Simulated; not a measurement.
**Energy ranking of CaTi₂N₂ structures**

All numbers below come from DFT PBE, scalar-relativistic, plane waves, PAW. Settings: cutoff 420 eV, Γ-centred meshes spaced at most about 0.3 Å⁻¹, and about 0.25 Å⁻¹ or finer for metals (2π included), Gaussian smearing. Spin is collinear in cells that carry moments; the others ran without spin or lost their moments.

Formation energies are uncorrected and refer to the elements' standard structures at the same level (N₂ as a molecule).

All energies are static (0 K, no zero-point motion). Only the structures computed here compete, so a lower one can exist. Another magnetic order may lie lower.

Invented guesses were relaxed alike, and ends that match in structure, energy and magnetic state were merged. ΔE counts from the first row. Coordination counts N atoms around Ca and Ti (those within 1.25 times the shortest such distance or 1.15 times the sum of covalent radii, 1.27 where that leaves under three; a plus sign parts nearer from farther groups; a slash parts the counts of unlike sites). The ends were matched against large subsets of the Crystallography Open Database and the Materials Project, so a missing match doesn't prove that a structure is unreported.

```
#                         reached from  type and space group  atoms  Å³/atom  coordination  ΔE (meV/atom)  gap on mesh (eV)           moments  in databases
1  a cell proposed by chemical analogy      I4/mmm (No. 139)      5     13.2    Ca 2, Ti 5              0              0.00              none      no match
2  a cell proposed by chemical analogy        P3m1 (No. 156)      5     13.3  Ca 3, Ti 3/6             25              0.00              none      no match
3  a cell proposed by chemical analogy       P-3m1 (No. 164)      5     13.4  Ca 6, Ti 3+1            248              0.00  parallel, 0.4 μB      no match
```

The lowest: Space group I4/mmm (No. 139), tetragonal, a = 3.023 Å, c = 14.421 Å. Ca has 2 N at 2.52 Å, 4 Ca at 3.02 Å and 8 Ti at 3.39 Å; Ti is surrounded by 5 N at 2.06–2.14 Å, 8 Ti at 2.90–3.02 Å and 4 Ca at 3.39 Å; around N lie 5 Ti at 2.06–2.14 Å and 1 Ca at 2.52 Å. Its energy over the elements is −1.20 eV/atom. A negative formation energy is needed for stability but isn't enough: competing phases decide. An observed structure of this formula, if there is one, may be missing.

```
CELL_PARAMETERS angstrom
-1.51175 1.51175 7.21041
1.51175 -1.51175 7.21041
1.51175 1.51175 -7.21041
ATOMIC_POSITIONS crystal
Ca 0.00000 0.00000 0.00000
Ti 0.31792 0.31792 0.00000
Ti 0.68208 0.68208 0.00000
N 0.82501 0.82501 0.00000
N 0.17499 0.17499 0.00000
```

The second: Space group P3m1 (No. 156), trigonal, a = 3.112 Å, c = 7.959 Å. Around Ca lie 3 N at 2.32 Å, 6 Ca at 3.11 Å, 3 Ti at 3.18 Å and 3 Ti at 3.54 Å; Ti on its first site has 3 N at 2.08 Å, 3 Ti at 2.91 Å, 6 Ti at 3.11 Å, 1 N at 3.45 Å and 3 Ca at 3.54 Å; around Ti on its second site lie 6 N at 2.14–2.18 Å, 3 Ti at 2.91 Å, 6 Ti at 3.11 Å and 3 Ca at 3.18 Å; N on its first site has 6 Ti at 2.08–2.18 Å; 1 more site not described. Counting N atoms around Ca and Ti, the first has Ca 2, Ti 5 and the second has Ca 3, Ti 3/6. Cells relaxed within their symmetry can be saddle points.

Space group P3m1 (No. 156). a = 3.112 Å, b = 3.112 Å, c = 7.959 Å, α = 90.00°, β = 90.00°, γ = 120.00°
```csv
atom,site,symmetry,x,y,z
Ca,1b,3m.,0.3333,0.6667,0.6353
Ti,1a,3m.,0.0000,0.0000,0.0180
Ti,1c,3m.,0.6667,0.3333,0.3053
N,1b,3m.,0.3333,0.6667,0.1500
N,1a,3m.,0.0000,0.0000,0.4514
```

Some types were kept out of the candidates beforehand, so the set may lack a known form.
